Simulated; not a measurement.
Relaxing TlPd₃

All numbers below come from an electronic-structure code, DFT PBE, scalar-relativistic, plane waves, PAW. Cutoff 420 eV, Γ-centred k mesh, Gaussian smearing, no spin polarisation in the final step.

TlPd₃ was placed on the A15 structure type (Pm-3n, No. 223), with Tl in place of Si, Pd in place of Cr, at a guessed volume.

```xyz
8
Lattice="5.1351 0.0000 0.0000 0.0000 5.1351 0.0000 0.0000 0.0000 5.1351" Properties=species:S:1:pos:R:3 pbc="T T T"
Tl    0.0000    0.0000    0.0000
Tl    2.5675    2.5675    2.5675
Pd    0.0000    2.5675    1.2838
Pd    0.0000    2.5675    3.8513
Pd    1.2838    0.0000    2.5675
Pd    3.8513    0.0000    2.5675
Pd    2.5675    3.8513    0.0000
Pd    2.5675    1.2838    0.0000
```

Cell and atoms relax at zero pressure; the relaxation can't lower the symmetry of the start. After a coarse first stage the cell is made exact in the group found at 0.06 Å.

The zero of energy is the elements' standard structures at the same level; no fitted shifts are applied.

Q: What does it relax into?

A: It keeps Pm-3n (No. 223). The result has the A15 structure. Conventional cell: a = 5.194 Å. Around Tl lie 12 Pd at 2.90 Å; Pd has 2 Pd at 2.60 Å, 4 Tl at 2.90 Å and 8 Pd at 3.18 Å.

```cif
data_structure
_symmetry_space_group_name_H-M 'Pm-3n'
_symmetry_Int_Tables_number 223
_cell_length_a 5.1938
_cell_length_b 5.1938
_cell_length_c 5.1938
_cell_angle_alpha 90.000
_cell_angle_beta 90.000
_cell_angle_gamma 90.000
_cell_volume 140.10
loop_
_atom_site_label
_atom_site_type_symbol
_atom_site_symmetry_multiplicity
_atom_site_Wyckoff_symbol
_atom_site_fract_x
_atom_site_fract_y
_atom_site_fract_z
_atom_site_occupancy
Tl1 Tl 2 a 0.00000 0.00000 0.00000 1
Pd1 Pd 6 c 0.00000 0.50000 0.25000 1
```

Q: What are its volume, energy, density and gap?

A: The volume per atom is 17.51 Å³ and the density is 12.41 g/cm³. The energy over the elements is -0.04 eV/atom and the gap on the 8×8×8 mesh is 0 eV (a metal).

The final run used a 8×8×8 mesh on its 8-atom cell and 0.10 eV smearing. The k mesh leaves about 4 meV/atom of noise in metals. Spin–orbit coupling is left out. Symmetry constrained the relaxation, so the result can be a saddle point.

Cost: 3 runs of about 1.7 core-minutes in all, on Arm Neoverse V2 (shared hosts).